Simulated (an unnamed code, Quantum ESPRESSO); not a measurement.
# Band line-up of the AlN/GaN(110) superlattice, 5 + 5 layers, a = 4.385 Å, part 3 of 7

How do the band edges meet in the AlN/GaN(110) superlattice, 5 + 5 layers, a = 4.385 Å?

Quantum ESPRESSO 7.5; plane-wave DFT, LDA, GBRV ultrasoft pseudopotentials; cross-check by the unnamed code with PAW datasets.

So far. Step 3 (Self-consistent run of bulk AlN): The run needed 9 iterations to bring the estimated error under 1e-07 Ry. Step 6 (Planar and running averages of bulk AlN): In a crystal the running mean should be flat; that of average.x keeps a ripple of 0.24 eV. The line-up therefore uses an exact Fourier window on the same potential.

**7. Ground state of bulk GaN**

System of this step: GaN, zinc blende at a = 4.385 Å. It takes space group F-43m (No. 216, cubic). The conventional cell has a = 4.385 Å, b = 4.385 Å, c = 4.385 Å, α = 90.00°, β = 90.00°, γ = 90.00°. Nearest to Ga lie 4 N at 1.90 Å. Nearest to N lie 4 Ga at 1.90 Å. Farther neighbours and most contacts between anions are not listed.

Contents of b.in:

```
&control
  prefix = 'b'
  outdir = './out'
  pseudo_dir = './pseudo'
  calculation = 'scf'
  tprnfor = .true.
/
&system
  ibrav = 0
  nat = 4
  ntyp = 2
  ecutwfc = 40
  ecutrho = 200
  occupations = 'smearing'
  smearing = 'fd'
  degauss = 0.002
/
&electrons
  conv_thr = 1e-07
  mixing_beta = 0.5
  electron_maxstep = 120
/
ATOMIC_SPECIES
  Ga  69.7230  ga_lda_v1.4.uspp.F.UPF
  N   14.0070  n_lda_v1.2.uspp.F.UPF
CELL_PARAMETERS angstrom
  4.38500000000000 0.00000000000000 0.00000000000000
  0.00000000000000 3.10066323550301 0.00000000000000
  0.00000000000000 0.00000000000000 3.10066323550301
ATOMIC_POSITIONS crystal
  Ga  0.000000000000 0.000000000000 0.000000000000
  N   0.250000000000 0.500000000000 0.000000000000
  Ga  0.500000000000 0.500000000000 0.500000000000
  N   0.750000000000 0.000000000000 0.500000000000
K_POINTS automatic
  6 8 8 0 0 0
```

On the command line:

```sh
> OMP_NUM_THREADS=1 mpirun -n 2 pw.x -nk 2 -in b.in > b.out
```

The log of the run:

```text
[banner, memory and clock lines left out]
Program PWSCF v.7.5 starts

          URL

     Found identity + ( -0.5000 -0.5000 -0.5000) symmetry
     This is a supercell, fractional translations are disabled
     Message from routine setup:
     using ibrav=0 with symmetry is DISCOURAGED, use correct ibrav instead

     G-vector sticks info

     bravais-lattice index     =            0
     lattice parameter (alat)  =       8.2864  a.u.
     unit-cell volume          =     284.4955 (a.u.)^3
     number of atoms/cell      =            4
     number of atomic types    =            2
     number of electrons       =        48.00
     number of Kohn-Sham states=           29
     kinetic-energy cutoff     =      40.0000  Ry
     charge density cutoff     =     200.0000  Ry
     scf convergence threshold =      1.0E-07
     mixing beta               =       0.5000
     number of iterations used =            8  plain     mixing
     Exchange-correlation= SLA  PZ   NOGX NOGC
                           (   1   1   0   0   0   0   0)

     celldm(1)=   8.286449  celldm(2)=   0.000000  celldm(3)=   0.000000
     celldm(4)=   0.000000  celldm(5)=   0.000000  celldm(6)=   0.000000

     crystal axes: (cart. coord. in units of alat)
               a(1) = (   1.000000   0.000000   0.000000 )
               a(2) = (   0.000000   0.707107   0.000000 )
               a(3) = (   0.000000   0.000000   0.707107 )

     reciprocal axes: (cart. coord. in units 2 pi/alat)
               b(1) = (  1.000000  0.000000  0.000000 )
               b(2) = (  0.000000  1.414214  0.000000 )
               b(3) = (  0.000000  0.000000  1.414214 )

     PseudoPot. # 1 for Ga read from file:
     ./pseudo/ga_lda_v1.4.uspp.F.UPF
     Pseudo is Ultrasoft + core correction, Zval = 19.0
     Generated by new atomic code, or converted to UPF format
     Using radial grid of  871 points,  6 beta functions with:
                l(1) =   0
                l(2) =   0
                l(3) =   1
                l(4) =   1
                l(5) =   2
                l(6) =   2
     Q(r) pseudized with  8 coefficients,  rinner =    1.250   1.250   1.250
                                                       1.250   1.250

     PseudoPot. # 2 for N  read from file:
     ./pseudo/n_lda_v1.2.uspp.F.UPF
     Pseudo is Ultrasoft + core correction, Zval =  5.0
     Generated by new atomic code, or converted to UPF format
     Using radial grid of  729 points,  4 beta functions with:
                l(1) =   0
                l(2) =   0
                l(3) =   1
                l(4) =   1
     Q(r) pseudized with  8 coefficients,  rinner =    0.900   0.900   0.900

     atomic species   valence    mass     pseudopotential
     Ga               19.00    69.72300     Ga( 1.00)
     N                 5.00    14.00700     N ( 1.00)

      8 Sym. Ops. (no inversion) found

   Cartesian axes

     site n.     atom                  positions (alat units)
         1        Ga     tau(   1) = (   0.0000000   0.0000000   0.0000000  )
         2        N      tau(   2) = (   0.2500000   0.3535534   0.0000000  )
         3        Ga     tau(   3) = (   0.5000000   0.3535534   0.3535534  )
         4        N      tau(   4) = (   0.7500000   0.0000000   0.3535534  )

     number of k points=    60  Fermi-Dirac smearing, width (Ry)=  0.0020
                       cart. coord. in units 2pi/alat
        k(    1) = (   0.0000000   0.0000000   0.0000000), wk =   0.0052083
        k(    2) = (   0.0000000   0.0000000   0.1767767), wk =   0.0208333
        k(    3) = (   0.0000000   0.0000000   0.3535534), wk =   0.0208333
        k(    4) = (   0.0000000   0.0000000   0.5303301), wk =   0.0208333
        k(    5) = (   0.0000000   0.0000000  -0.7071068), wk =   0.0104167
        k(    6) = (   0.0000000   0.1767767   0.1767767), wk =   0.0208333
        k(    7) = (   0.0000000   0.1767767   0.3535534), wk =   0.0416667
        k(    8) = (   0.0000000   0.1767767   0.5303301), wk =   0.0416667
        k(    9) = (   0.0000000   0.1767767  -0.7071068), wk =   0.0208333
        k(   10) = (   0.0000000   0.3535534   0.3535534), wk =   0.0208333
        k(   11) = (   0.0000000   0.3535534   0.5303301), wk =   0.0416667
        k(   12) = (   0.0000000   0.3535534  -0.7071068), wk =   0.0208333
        k(   13) = (   0.0000000   0.5303301   0.5303301), wk =   0.0208333
        k(   14) = (   0.0000000   0.5303301  -0.7071068), wk =   0.0208333
        k(   15) = (   0.0000000  -0.7071068  -0.7071068), wk =   0.0052083
        k(   16) = (   0.1666667   0.0000000   0.0000000), wk =   0.0104167
        k(   17) = (   0.1666667   0.0000000   0.1767767), wk =   0.0416667
        k(   18) = (   0.1666667   0.0000000   0.3535534), wk =   0.0416667
        k(   19) = (   0.1666667   0.0000000   0.5303301), wk =   0.0416667
        k(   20) = (   0.1666667   0.0000000  -0.7071068), wk =   0.0208333
        k(   21) = (   0.1666667   0.1767767   0.1767767), wk =   0.0416667
        k(   22) = (   0.1666667   0.1767767   0.3535534), wk =   0.0833333
        k(   23) = (   0.1666667   0.1767767   0.5303301), wk =   0.0833333
        k(   24) = (   0.1666667   0.1767767  -0.7071068), wk =   0.0416667
        k(   25) = (   0.1666667   0.3535534   0.3535534), wk =   0.0416667
        k(   26) = (   0.1666667   0.3535534   0.5303301), wk =   0.0833333
        k(   27) = (   0.1666667   0.3535534  -0.7071068), wk =   0.0416667
        k(   28) = (   0.1666667   0.5303301   0.5303301), wk =   0.0416667
        k(   29) = (   0.1666667   0.5303301  -0.7071068), wk =   0.0416667
        k(   30) = (   0.1666667  -0.7071068  -0.7071068), wk =   0.0104167
        k(   31) = (   0.3333333   0.0000000   0.0000000), wk =   0.0104167
        k(   32) = (   0.3333333   0.0000000   0.1767767), wk =   0.0416667
        k(   33) = (   0.3333333   0.0000000   0.3535534), wk =   0.0416667
        k(   34) = (   0.3333333   0.0000000   0.5303301), wk =   0.0416667
        k(   35) = (   0.3333333   0.0000000  -0.7071068), wk =   0.0208333
        k(   36) = (   0.3333333   0.1767767   0.1767767), wk =   0.0416667
        k(   37) = (   0.3333333   0.1767767   0.3535534), wk =   0.0833333
        k(   38) = (   0.3333333   0.1767767   0.5303301), wk =   0.0833333
        k(   39) = (   0.3333333   0.1767767  -0.7071068), wk =   0.0416667
        k(   40) = (   0.3333333   0.3535534   0.3535534), wk =   0.0416667
        k(   41) = (   0.3333333   0.3535534   0.5303301), wk =   0.0833333
        k(   42) = (   0.3333333   0.3535534  -0.7071068), wk =   0.0416667
[...]
17.9830  18.7194  19.6921  20.2394  21.5257

          k = 0.3333 0.3536 0.5303 (  1218 PWs)   bands (ev):

   -80.4293 -80.4292 -80.4285 -80.4280 -80.4273 -80.4273  -3.4701  -3.3544
    -1.6041  -1.5931  -1.5385  -1.4820  -1.4035  -1.3696  -1.2892  -1.2682
    -0.2879   0.5024   5.2124   6.0447   7.7511   8.9093   9.9852  10.1113
    18.0211  18.0318  19.9046  19.9339  21.8090

          k = 0.3333 0.3536-0.7071 (  1228 PWs)   bands (ev):

   -80.4297 -80.4296 -80.4283 -80.4282 -80.4276 -80.4275  -3.3796  -3.3796
    -1.6007  -1.6007  -1.4998  -1.4998  -1.3882  -1.3882  -1.2588  -1.2587
     0.2963   0.2964   5.1768   5.1768   8.5136   8.5136   9.8464   9.8464
    17.7997  17.7997  19.8953  19.8953  22.5098

          k = 0.3333 0.5303 0.5303 (  1221 PWs)   bands (ev):

   -80.4293 -80.4292 -80.4288 -80.4283 -80.4277 -80.4275  -3.3599  -3.3090
    -1.5967  -1.5615  -1.5249  -1.4387  -1.3826  -1.3774  -1.2847  -1.2687
     0.1794   0.7187   5.5765   5.9873   7.0452   8.1327   9.2243   9.5451
    17.3738  17.7009  20.2209  20.3320  21.8538

          k = 0.3333 0.5303-0.7071 (  1228 PWs)   bands (ev):

   -80.4295 -80.4295 -80.4287 -80.4286 -80.4278 -80.4277  -3.3073  -3.3073
    -1.5847  -1.5846  -1.4733  -1.4733  -1.3622  -1.3621  -1.2683  -1.2682
     0.6244   0.6244   5.5961   5.5961   7.6441   7.6441   8.9893   8.9893
    17.3463  17.3463  20.2818  20.2818  22.7497

          k = 0.3333-0.7071-0.7071 (  1236 PWs)   bands (ev):

   -80.4296 -80.4296 -80.4286 -80.4286 -80.4282 -80.4281  -3.2820  -3.2820
    -1.5844  -1.5843  -1.4709  -1.4709  -1.3325  -1.3324  -1.2695  -1.2695
     0.7957   0.7957   5.6140   5.6140   8.0010   8.0010   8.0563   8.0563
    17.2157  17.2157  20.3007  20.3007  23.4422

          k =-0.5000 0.0000 0.0000 (  1184 PWs)   bands (ev):

   -80.4280 -80.4279 -80.4270 -80.4270 -80.4268 -80.4268  -3.8053  -3.8053
    -1.5707  -1.5707  -1.5530  -1.5530  -1.5529  -1.5529  -1.2689  -1.2688
    -1.1985  -1.1985   8.4419   8.4420  10.2100  10.2100  10.2100  10.2100
    16.6914  16.6914  19.6477  19.6477  23.6196

          k =-0.5000 0.0000 0.1768 (  1212 PWs)   bands (ev):

   -80.4286 -80.4285 -80.4273 -80.4272 -80.4272 -80.4271  -3.7521  -3.7521
    -1.6086  -1.6085  -1.5630  -1.5629  -1.4833  -1.4832  -1.2678  -1.2677
    -1.0947  -1.0947   7.7877   7.7877  10.2285  10.2285  10.2896  10.2896
    17.0540  17.0541  19.9360  19.9360  22.5968

          k =-0.5000 0.0000 0.3536 (  1218 PWs)   bands (ev):

   -80.4292 -80.4292 -80.4273 -80.4273 -80.4272 -80.4271  -3.6378  -3.6378
    -1.6249  -1.6248  -1.5873  -1.5873  -1.3803  -1.3802  -1.2645  -1.2644
    -0.7717  -0.7716   6.3046   6.3046  10.4090  10.4090  10.4892  10.4892
    17.4132  17.4132  20.2768  20.2769  22.2664

          k =-0.5000 0.0000 0.5303 (  1208 PWs)   bands (ev):

   -80.4296 -80.4296 -80.4271 -80.4271 -80.4270 -80.4269  -3.5452  -3.5452
    -1.6243  -1.6242  -1.6119  -1.6118  -1.2925  -1.2925  -1.2606  -1.2606
    -0.2669  -0.2669   4.8465   4.8465  10.6667  10.6667  10.7006  10.7007
    17.1959  17.1959  20.5770  20.5770  22.5372

          k =-0.5000 0.0000-0.7071 (  1220 PWs)   bands (ev):

   -80.4301 -80.4300 -80.4272 -80.4271 -80.4271 -80.4271  -3.5133  -3.5133
    -1.6221  -1.6221  -1.6221  -1.6221  -1.2590  -1.2590  -1.2589  -1.2589
     0.0435   0.0435   4.1869   4.1869  10.7922  10.7922  10.7922  10.7922
    16.9806  16.9806  20.8800  20.8800  22.5091

          k =-0.5000 0.1768 0.1768 (  1216 PWs)   bands (ev):

   -80.4286 -80.4286 -80.4277 -80.4276 -80.4271 -80.4270  -3.7011  -3.7011
    -1.6066  -1.6065  -1.5790  -1.5789  -1.4434  -1.4433  -1.2867  -1.2866
    -0.9757  -0.9756   7.5089   7.5089   9.5114   9.5114  10.7095  10.7095
    17.4984  17.4985  20.1467  20.1467  21.9264

          k =-0.5000 0.1768 0.3536 (  1218 PWs)   bands (ev):

   -80.4292 -80.4292 -80.4277 -80.4276 -80.4270 -80.4270  -3.5916  -3.5916
    -1.6153  -1.6152  -1.5810  -1.5809  -1.3687  -1.3686  -1.2977  -1.2976
    -0.6452  -0.6452   6.3673   6.3673   9.3477   9.3477  10.8470  10.8470
    18.0059  18.0059  20.1350  20.1350  21.8176

          k =-0.5000 0.1768 0.5303 (  1212 PWs)   bands (ev):

   -80.4295 -80.4294 -80.4275 -80.4275 -80.4271 -80.4271  -3.5028  -3.5028
    -1.6183  -1.6183  -1.5884  -1.5883  -1.2964  -1.2963  -1.2933  -1.2932
    -0.1533  -0.1533   5.0023   5.0023   9.7144   9.7144  10.7578  10.7578
    17.8658  17.8659  20.0227  20.0227  22.4131

          k =-0.5000 0.1768-0.7071 (  1208 PWs)   bands (ev):

   -80.4297 -80.4297 -80.4273 -80.4272 -80.4271 -80.4271  -3.4722  -3.4722
    -1.6198  -1.6198  -1.5917  -1.5917  -1.2931  -1.2930  -1.2636  -1.2635
     0.1434   0.1434   4.3706   4.3706  10.0369  10.0369  10.5715  10.5715
    17.6876  17.6876  20.0594  20.0594  22.5711

          k =-0.5000 0.3536 0.3536 (  1232 PWs)   bands (ev):

   -80.4293 -80.4293 -80.4285 -80.4284 -80.4271 -80.4271  -3.4920  -3.4920
    -1.6112  -1.6112  -1.5439  -1.5439  -1.3433  -1.3432  -1.3385  -1.3384
    -0.3098  -0.3098   6.2511   6.2511   8.2530   8.2530  10.7240  10.7240
    18.9053  18.9053  19.5095  19.5095  21.7069

          k =-0.5000 0.3536 0.5303 (  1210 PWs)   bands (ev):

   -80.4291 -80.4291 -80.4283 -80.4281 -80.4272 -80.4272  -3.4108  -3.4108
    -1.6063  -1.6063  -1.5244  -1.5243  -1.3515  -1.3515  -1.3002  -1.3001
     0.1457   0.1457   5.4059   5.4059   8.2755   8.2755  10.2662  10.2662
    18.9577  18.9577  19.2082  19.2082  22.1187

          k =-0.5000 0.3536-0.7071 (  1204 PWs)   bands (ev):

   -80.4294 -80.4293 -80.4280 -80.4278 -80.4273 -80.4272  -3.3826  -3.3826
    -1.6044  -1.6044  -1.5230  -1.5230  -1.3501  -1.3501  -1.2779  -1.2778
     0.4045   0.4045   4.8861   4.8861   8.5979   8.5979   9.8892   9.8892
    18.9180  18.9180  19.0676  19.0676  22.3869

          k =-0.5000 0.5303 0.5303 (  1228 PWs)   bands (ev):

   -80.4293 -80.4292 -80.4289 -80.4288 -80.4276 -80.4276  -3.3346  -3.3346
    -1.5848  -1.5847  -1.4969  -1.4969  -1.3496  -1.3496  -1.3057  -1.3056
     0.5253   0.5253   5.6756   5.6756   7.4081   7.4081   9.4293   9.4293
    18.4648  18.4648  20.0942  20.0942  22.0025

          k =-0.5000 0.5303-0.7071 (  1236 PWs)   bands (ev):

   -80.4294 -80.4293 -80.4289 -80.4288 -80.4281 -80.4280  -3.3078  -3.3078
    -1.5749  -1.5749  -1.4999  -1.4999  -1.3385  -1.3384  -1.2984  -1.2983
     0.7268   0.7268   5.5325   5.5325   7.5339   7.5339   8.8330   8.8330
    18.3211  18.3211  20.3619  20.3619  22.2159

          k =-0.5000-0.7071-0.7071 (  1232 PWs)   bands (ev):

   -80.4291 -80.4291 -80.4289 -80.4289 -80.4282 -80.4281  -3.2813  -3.2813
    -1.5589  -1.5588  -1.5083  -1.5083  -1.3100  -1.3099  -1.3090  -1.3090
     0.8927   0.8927   5.7559   5.7559   7.7594   7.7594   7.7700   7.7700
    18.1598  18.1598  20.9360  20.9360  22.6924

     the Fermi energy is    12.7780 ev

!    total energy              =    -870.42090794 Ry
     estimated scf accuracy    <       0.00000001 Ry
     smearing contrib. (-TS)   =      -0.00000000 Ry
     internal energy E=F+TS    =    -870.42090794 Ry

     The total energy is F=E-TS. E is the sum of the following terms:
     one-electron contribution =    -653.83181622 Ry
     hartree contribution      =     353.99085004 Ry
     xc contribution           =    -106.65997269 Ry
     ewald contribution        =    -463.91996907 Ry

     convergence has been achieved in   9 iterations

     Forces acting on atoms (cartesian axes, Ry/au):

     atom    1 type  1   force =     0.00000000    0.00000000    0.00000000
     atom    2 type  2   force =     0.00000061    0.00000000    0.00000000
     atom    3 type  1   force =     0.00000000    0.00000000    0.00000000
     atom    4 type  2   force =    -0.00000061    0.00000000    0.00000000

     Total force =     0.000001     Total SCF correction =     0.000017
     SCF correction compared to forces is large: reduce conv_thr to get better values

     XML data file, charge density, pseudopotentials, collected wavefunctions

```

Read from the output:

* free energy: -11842.6798 eV
* Fermi energy: 12.78 eV

[end of part 3 of 7]

[Logs are printed without paths, hosts, clocks, repeated set-up lines and the standing remarks that a program may print on its own settings, such as how far it seeks lower states.]

[Hosts, paths, dates, database ids (printed as entryN), source tags and the programs' standing remarks are cut or masked in the printed files.]

[Maps of the electrostatic potential energy from the unnamed code leave out the sawtooth potential of an applied field or a dipole correction, so their vacuum need not be flat; planar profiles and work functions include it.]
